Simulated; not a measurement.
**A Si vacancy in β-Si3N4, 41 atoms, charge 0**

Theory: DFT, PBEsol, PAW, plane waves.

Command:

```sh
dft run in.yaml --threads 8 --pin off --max-ram 118750MiB --runs-dir r --events-out ev --progress --plain --backend cuda --devices 0,
```

The input less its lattice and atoms:

```yaml
crystal:
  symmetry: { detect: false }
kpoints:
  mp_grid: { grid: [1, 1, 1], shift: [0.25, 0.25, 0.25] }
hamiltonian:
  xc: pbesol
scf:
  occupations: { method: fermi_dirac, width: 0.01 }
relax:
  f_tol: 0.03
  max_steps: 80
  escape_saddle: false
  adjacent_minimum: "off"
output:
  forces: true
  eigenvalues: true
  populations: true
```

Start:

```
Si N
1.0
     7.62472    0.00000    0.00000
    -3.81236    6.60320    0.00000
     0.00000    0.00000    8.73130
Si N
17 24
Direct
  0.17448 0.76754 0.08252
  0.17065 0.76597 0.41697
  0.17439 0.76675 0.74893
  0.23135 0.40290 0.08602
  0.23091 0.40230 0.74664
  0.58743 0.82302 0.08954
  0.59369 0.82877 0.41242
  0.59406 0.82476 0.74890
  0.82531 0.23067 0.24951
  0.82372 0.22838 0.58333
  0.82218 0.22691 0.91978
  0.77301 0.59416 0.24839
  0.77498 0.59726 0.58570
  0.76313 0.59028 0.91545
  0.40677 0.17388 0.24962
  0.40448 0.17238 0.58372
  0.40289 0.17270 0.91804
  0.33777 0.66737 0.08092
  0.33020 0.66309 0.41546
  0.33543 0.66731 0.75259
  0.66402 0.32735 0.24843
  0.67281 0.33454 0.58426
  0.66896 0.33192 0.91482
  0.32956 0.03138 0.08012
  0.33329 0.03134 0.41470
  0.32908 0.03040 0.74540
  0.97067 0.30285 0.08003
  0.97022 0.30021 0.41767
  0.97417 0.30221 0.75248
  0.70417 0.67002 0.08026
  0.69797 0.66998 0.41549
  0.69761 0.66687 0.75058
  0.66945 0.96560 0.24910
  0.66858 0.96671 0.58215
  0.66777 0.97130 0.91324
  0.03184 0.70077 0.25148
  0.03058 0.69576 0.58067
  0.02233 0.69247 0.91167
  0.29885 0.32928 0.24589
  0.30515 0.33492 0.58056
  0.30510 0.33462 0.91957
```

Steps:

```csv
step,energy less the first (eV),largest force component (eV/Å)
start,0.000,2.465
1,-0.630,1.585
2,-1.065,0.234
3,-1.081,0.065
4,-1.082,0.018
```

A structure on the way, about -0.63 eV from the start:

```
Si N
1.0
     7.62472    0.00000    0.00000
    -3.81236    6.60320    0.00000
     0.00000    0.00000    8.73130
Si N
17 24
Direct
  0.17368 0.76692 0.08250
  0.17086 0.76372 0.41688
  0.17381 0.76726 0.74927
  0.23055 0.40268 0.08577
  0.22878 0.40326 0.74515
  0.58908 0.82274 0.08697
  0.59559 0.82578 0.41427
  0.59386 0.82459 0.74948
  0.82753 0.23072 0.25043
  0.82507 0.22898 0.58304
  0.82308 0.22801 0.91856
  0.77084 0.59296 0.24860
  0.77175 0.59495 0.58503
  0.76532 0.59177 0.91610
  0.40693 0.17426 0.24954
  0.40356 0.17355 0.58288
  0.40328 0.17435 0.91729
  0.33557 0.66671 0.08157
  0.33283 0.66448 0.41751
  0.33423 0.66765 0.74991
  0.66600 0.32831 0.24800
  0.67037 0.33310 0.58491
  0.66802 0.33249 0.91504
  0.33093 0.02994 0.08039
  0.33026 0.02979 0.41483
  0.32945 0.03059 0.74651
  0.96996 0.30122 0.08094
  0.96800 0.30446 0.41764
  0.97151 0.30034 0.75153
  0.70298 0.66971 0.08129
  0.70217 0.66990 0.41579
  0.69810 0.66731 0.75043
  0.67054 0.96531 0.24883
  0.67012 0.96674 0.58312
  0.66760 0.97036 0.91424
  0.03055 0.69898 0.25040
  0.02950 0.69803 0.58168
  0.02582 0.69639 0.91335
  0.30291 0.32940 0.24394
  0.30544 0.33488 0.58227
  0.30258 0.33434 0.91717
```

End:

```xyz
41
Lattice="7.6247 0.0000 0.0000 -3.8124 6.6032 0.0000 0.0000 0.0000 8.7313" Properties=species:S:1:pos:R:3 pbc="T T T"
Si   -1.6026    5.0617    0.7183
Si   -1.6065    5.0121    3.6408
Si   -1.6149    5.0770    6.5392
Si    0.2140    2.6717    0.7506
Si    0.1983    2.6799    6.4971
Si    1.3892    5.4370    0.7224
Si    1.4102    5.4244    3.6439
Si    1.3876    5.4489    6.5455
Si    5.4529    1.5096    2.1887
Si    5.4386    1.5191    5.0909
Si    5.4213    1.5216    8.0031
Si    3.5964    3.8982    2.1749
Si    3.5862    3.9063    5.0946
Si    3.5965    3.9166    7.9984
Si    2.4401    1.1386    2.1647
Si    2.3992    1.1548    5.0716
Si    2.4058    1.1645    7.9895
N    -0.0020    4.3966    0.7297
N     0.0078    4.4377    3.6859
N    -0.0104    4.4122    6.5153
N     3.8393    2.1802    2.1596
N     3.8132    2.1854    5.1208
N     3.8145    2.1972    8.0013
N     2.4468    0.1821    0.6982
N     2.3797    0.1814    3.6206
N     2.4139    0.1968    6.5407
N     6.2586    1.9633    0.7190
N     6.1215    2.0563    3.6418
N     6.2416    1.9841    6.5581
N     2.7972    4.4217    0.7193
N     2.8195    4.4153    3.6323
N     2.7787    4.4096    6.5514
N     1.4371    6.3736    2.1741
N     1.4516    6.3898    5.1022
N     1.4093    6.3909    8.0016
N    -2.4439    4.6169    2.1665
N    -2.4623    4.6215    5.1022
N    -2.4411    4.6166    7.9954
N     1.1251    2.1683    2.0672
N     1.0635    2.1915    5.1341
N     1.0165    2.2100    7.9830
```

Self-consistency was reached.

Time: 6.4 s of wall time on one NVIDIA GB300 with 8 processor threads, on a host shared with other runs; peak host memory 1.7 GiB.

**Question.** How much energy did the relaxation gain, and which atom moved most?

**Answer.** 1.08 eV in 4 steps, from a start with small random displacements; atom 28 (N) moved 0.15 Å, the median atom 0.04 Å (drift of the whole cell removed).
